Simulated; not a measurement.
This is a single-point calculation with a PAW code on ZnS, NiAs type; the level of theory is r2SCAN0. Cell and atoms come from a relaxation with r2SCAN.

The input:
```yaml
crystal:
  lattice:
    - [3.5895904811, 0.0, 0.0]
    - [-1.7947952405, 3.1086765458, 0.0]
    - [0.0, 0.0, 5.8799973221]
  atoms:
    - { symbol: Zn, position: [0.0, 0.0, 0.0] }
    - { symbol: Zn, position: [0.0, 0.0, 0.5] }
    - { symbol: S, position: [0.3333333333, 0.6666666667, 0.25] }
    - { symbol: S, position: [0.6666666667, 0.3333333333, 0.75] }
kpoints:
  mp_grid: { grid: [6, 6, 4] }
  band_path:
    path:
      - [0.0, 0.0, 0.0]
      - [0.5, 0.0, 0.0]
      - [0.3333333333, 0.3333333333, 0.0]
      - [0.0, 0.0, 0.5]
      - [0.5, 0.0, 0.5]
      - [0.3333333333, 0.3333333333, 0.5]
      - [0.0, 0.184896, 0.0]
    npoints: 1
hamiltonian:
  xc: r2scan0
scf:
  occupations: { method: fixed }
  n_extra_bands: 5
output:
  forces: true
  stress: true
  eigenvalues: true
```

Command: `dft run input.yaml --threads 2 --pin off --max-ram 2211MiB --backend cpu --events-out ev --progress --plain --runs-dir out`. It took 4.5 min on 2 threads of Arm Neoverse N1, on a shared host, load about 0.9 per core; peak host memory 1.7 GiB.

Output, abridged:
```
Functional definition: r2SCAN0
  parameter a = 0.25
  parameter k0 = 0.174
  parameter k1 = 0.065
  parameter a1 = 4.9479
  exchange = (1 - a)*r2scan_x(k0 = k0, k1 = k1, a1 = a1) + a*exact_x
  correlation = r2scan_c
Crystal: 4 atoms, lattice volume = 65.614 Å³
Basis set: ecut = 500 eV, 1713 PW (Γ)
Bands: 23, of which v1, the nominal top of the filled ones, is band 18 counted from 1 (17 counted from 0)
Symmetry: 24 space group operations
Space group: P63/mmc (ITA 194)
k-points: 21 of 144
[warm-up without exact exchange]
SCF 1 stopped early in 5 iterations: F = -8465.552160 eV  dr2 = 8.06e-6
[exact exchange on]
SCF 2 stopped early in 7 iterations: F = -8462.419331 eV  dr2 = 9.26e-6
hybrid outer 1: dexx = +2.138e-2 eV, tail = 6.00e-5 eV
SCF 3 converged in 4 iterations: F = -8462.418459 eV  dr2 = 2.59e-9
hybrid outer 2: dexx = +9.902e-7 eV, tail = 2.10e-8 eV, Δε = 3.89e-3 eV
NSCF: frozen V_eff on 7 k-points
Free energy (F): -8462.418457 eV
Fermi energy:    7.211173 eV
--- Stress (GPa, compression-positive) ---
       -0.472179       0.000000       0.000000
        0.000000      -0.472179       0.000000
        0.000000       0.000000      -0.190929
  P = ⅓ Tr σ = -0.3784 GPa (-3.784 kbar)
--- Band table (eV; the first three rows and the last of 21) ---
  k-point 0: bands = […, 0.9058, 6.5265, 6.5265, 6.6462, 7.0572, 7.0572, 11.1221, 12.9740, 16.1602, 16.1602, …]
  k-point 1: bands = […, 1.4751, 5.2927, 6.6239, 6.6239, 6.9998, 6.9998, 12.1674, 13.1286, 16.0940, 16.0940, …]
  k-point 2: bands = […, 3.1272, 3.1272, 6.8322, 6.8322, 6.8322, 6.8322, 13.1733, 13.1733, 16.3218, 16.3218, …]
  k-point 20: bands = […, 1.6456, 1.6456, 2.5160, 2.5160, 6.7467, 6.7467, 13.2738, 13.2738, 13.8284, 13.8284, …]
```

The rows of the band table are 0: (0, 0, 0) = Γ, 1: (0, 0, 1/4), 2: (0, 0, -1/2) = A, 20: (1/3, 1/3, -1/2) = H.

bands.tsv, columns around the gap (it counts bands from 0):
```tsv
# k_distance	band_13	band_14	band_15	band_16	band_17	band_18	band_19	band_20	band_21
# fermi_ev = 7.211173
# [0, 0, 0] at k_distance = 0.000000
# [0.5, 0, 0] at k_distance = 1.010588
# [0.3333333333, 0.3333333333, 0] at k_distance = 1.594052
# [0, 0, 0.5] at k_distance = 2.877477
# [0.5, 0, 0.5] at k_distance = 3.888065
# [0.3333333333, 0.3333333333, 0.5] at k_distance = 4.471529
# [0, 0.184896, 0] at k_distance = 5.487160
# levels_relative_to = fermi_ev
0.000	-0.685	-0.685	-0.565	-0.154	-0.154	3.911	5.763	8.949	8.949
1.011	-5.008	-4.085	-2.750	-2.045	-0.153	4.609	5.488	6.196	7.828
1.594	-3.993	-3.199	-3.199	-2.710	-2.710	2.464	8.631	9.847	9.847
2.877	-4.084	-0.379	-0.379	-0.379	-0.379	5.962	5.962	9.111	9.111
3.888	-6.224	-1.676	-1.676	-1.638	-1.638	4.191	4.191	7.547	7.547
4.472	-5.566	-4.695	-4.695	-0.464	-0.464	6.063	6.063	6.617	6.617
5.487	-3.120	-1.730	-1.540	-0.516	0.000	5.729	6.872	7.434	8.668
```
In order the rows are Γ, M, K, A, L, H, Γ–M (0.37).

The r2SCAN0 gap is indirect, 2.46 eV (Γ–M (0.37 of the way from Γ) to K), below the direct gap of 4.06 eV at Γ. The gap is the least over the mesh and the extra points. The mean stress, -0.4 GPa, is small, and the program warns that its thresholds are loose for a hybrid's stress.

These are computed values for a spin-unpolarised cell that may be hypothetical; none is a measurement.

The meshes of the hybrids are coarse, so their gaps aren't converged to the digits shown.
